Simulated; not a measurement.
What a trial cell of Li₂Si₂Au₃ relaxes into

Method: DFT PBE, scalar-relativistic, plane waves, PAW. Cutoff 420 eV, Gaussian smearing, Γ-centred meshes. Cell and atoms relax first on a coarse mesh, the cell is then made exact in the group found at 0.06 to 0.08 Å, and last on a converged mesh; the steps can't lower the symmetry of their start. No spin polarisation.

The guess for Li₂Si₂Au₃ is an ordering in P2/m (No. 10): Li/Au/Si/vacancy share the Mn sites of a database cell of Mn. Its size is a rough estimate.

```cif
data_structure
_symmetry_space_group_name_H-M 'P 1'
_symmetry_Int_Tables_number 1
_cell_length_a 5.4314
_cell_length_b 2.7157
_cell_length_c 7.6812
_cell_angle_alpha 90.000
_cell_angle_beta 90.000
_cell_angle_gamma 90.000
_cell_volume 113.30
loop_
_atom_site_label
_atom_site_type_symbol
_atom_site_fract_x
_atom_site_fract_y
_atom_site_fract_z
_atom_site_occupancy
Li1 Li 0.25000 0.50000 0.75000 1
Li2 Li 0.75000 0.50000 0.25000 1
Si1 Si 0.75000 0.50000 0.75000 1
Si2 Si 0.25000 0.50000 0.25000 1
Au1 Au 0.00000 0.00000 0.00000 1
Au2 Au 0.50000 0.00000 0.50000 1
Au3 Au 0.00000 0.00000 0.50000 1
```

The zero of energy is the elements' standard structures at the same level; no fitted shifts are applied.

Question: Which structure results?

Answer: The symmetry goes from P2/m (No. 10) to Cmmm (No. 65). The volume per atom grows by 5.8 %, from 16.2 to 17.1 Å³. The shortest distance goes from 2.72 Å (Li–Au, Li–Si and Si–Au) to 2.63 Å (Si–Au). The end is written in a standard setting, so origin, axes and order of atoms can differ from the start's. Conventional cell: a = 8.058 Å, b = 8.846 Å, c = 3.364 Å. Li is surrounded by 6 Au at 2.80–2.90 Å, 2 Si at 2.90 Å, 2 Si at 3.13 Å and 3 Li at 3.34–3.36 Å; around Si lie 6 Au at 2.63–2.65 Å, 2 Li at 2.90 Å, 2 Li at 3.13 Å and 2 Si at 3.36 Å; Au on a site of symmetry 2/m has 4 Si at 2.63 Å, 4 Li at 2.80 Å, 2 Au at 2.99 Å and 2 Au at 3.36 Å; Au on a site of symmetry mmm is surrounded by 4 Si at 2.65 Å, 4 Li at 2.90 Å, 4 Au at 2.99 Å and 2 Au at 3.36 Å.

```cif
data_structure
_symmetry_space_group_name_H-M 'P 1'
_symmetry_Int_Tables_number 1
_cell_length_a 5.9832
_cell_length_b 5.9832
_cell_length_c 3.3637
_cell_angle_alpha 90.000
_cell_angle_beta 90.000
_cell_angle_gamma 95.337
_cell_volume 119.90
loop_
_atom_site_label
_atom_site_type_symbol
_atom_site_fract_x
_atom_site_fract_y
_atom_site_fract_z
_atom_site_occupancy
Li1 Li 0.20720 0.20720 0.50000 1
Li2 Li 0.79280 0.79280 0.50000 1
Si1 Si 0.26813 0.73187 0.50000 1
Si2 Si 0.73187 0.26813 0.50000 1
Au1 Au 0.00000 0.50000 0.00000 1
Au2 Au 0.50000 0.00000 0.00000 1
Au3 Au 0.50000 0.50000 0.00000 1
```

Question: How does it come out in energy, and is it a metal?

Answer: The energy over the elements is −0.25 eV/atom and the gap on the 6×10×6 mesh of the 7-atom cell is 0 eV (a metal).

The last run used Gaussian smearing of 0.10 eV. Spin–orbit coupling, which can matter for Au, is left out. The cell is a metal run without spin; a magnetic state may lie lower. A structure relaxed within its symmetry needn't be a true minimum. Another cell of the same search, in C2/m, lies 91 meV/atom lower, so this cell isn't the stable form at this level.

Cost: 3 of the runs behind this (PBE cell relaxation; inputs of 7 atoms) took 32 s to 3 min of wall time each, on one thread of Intel Xeon 6975P-C (Granite Rapids). Launch command: `dft run input.yaml --threads 1 --pin off --max-ram 2560MiB --backend cpu --events-out ev --progress --plain --runs-dir out`. The hosts were shared with other jobs. The program was a development build.
